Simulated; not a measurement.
# Ruthenium, hcp: r²SCAN0 after r²SCAN

Aim: see what exact exchange does to the levels, and what it costs. Spin polarisation is left out. The cell comes from an earlier r²SCAN relaxation. Exact exchange is dear, so the k-mesh is coarse, and r²SCAN is run on the same mesh for comparison.

Program: an electronic-structure code. Level of theory: DFT, plane waves (500 eV) with PBE-made PAW files, scalar-relativistic; functionals as named at each step. These are calculated values, not measurements.

### Step 1. Starting point

The structure is hexagonal, space group P6_3/mmc (No. 194). Conventional cell: a = 2.706 Å, b = 2.706 Å, c = 4.258 Å, α = 90.00°, β = 90.00°, γ = 120.00°. Around Ru (site symmetry -6m2) lie 12 Ru at 2.64 to 2.71 Å.

Structure file:

```xyz
2
Lattice="2.7059 0.0000 0.0000 -1.3530 2.3434 0.0000 0.0000 0.0000 4.2579" Properties=species:S:1:pos:R:3 pbc="T T T"
Ru    0.0000    1.5623    1.0645
Ru    1.3530    0.7811    3.1934
```

### Step 2. r²SCAN, coarse mesh

The run with r²SCAN.

Input file input.yaml:

```yaml
crystal:
  lattice:
    - [2.7059477286, 0.0, 0.0]
    - [-1.3529738643, 2.3434194743, 0.0]
    - [0.0, 0.0, 4.2579056527]
  atoms:
    - { symbol: Ru, position: [0.3333333333, 0.6666666667, 0.25] }
    - { symbol: Ru, position: [0.6666666667, 0.3333333333, 0.75] }
hamiltonian:
  xc: r2scan
  pseudopotentials:
    kind: paw
    paw:
      Ru: "pseudopotentials/Ru.paw"
basis:
  ecutwfc: 500
  fft_grid_basis: typed
kpoints:
  mp_grid: { grid: [7, 7, 4], shift: [0, 0, 0] }
magnetization:
  spin_polarized: false
scf:
  occupations: { method: fermi_dirac, width: 0.1 }
```

### Step 3. r²SCAN0, coarse mesh

The run with r²SCAN0.

Edit input.yaml of step 2 so:

```diff
@@ -9,3 +9,3 @@
 hamiltonian:
-  xc: r2scan
+  xc: r2scan0
   pseudopotentials:
```

(Steps that only read results are left out.)

What does the calculation give? Wanted: r²SCAN: gap; r²SCAN0: gap.

The runs gave:

| quantity | value |
| --- | --- |
| r²SCAN: gap | none (levels filled in part) |
| r²SCAN0: gap | none (levels filled in part) |
| r²SCAN0: SCF cycles, exchange loops | 24, 3 |
| r²SCAN0: CPU time over that of r²SCAN | 11 |

What this shows: Both r²SCAN and r²SCAN0 leave levels filled in part. The hybrid took 11 times as much CPU time as r²SCAN on the same settings. r²SCAN0 needed 3 outer loops of the exchange operator. The total energies in the logs cannot be compared from one functional to another.

Time and hardware: of two timed runs behind this (inputs of 2 atoms), the shorter needed 1.2 s of wall time and the longer 12 s, on 4 threads (processor not recorded). The program was a development build.
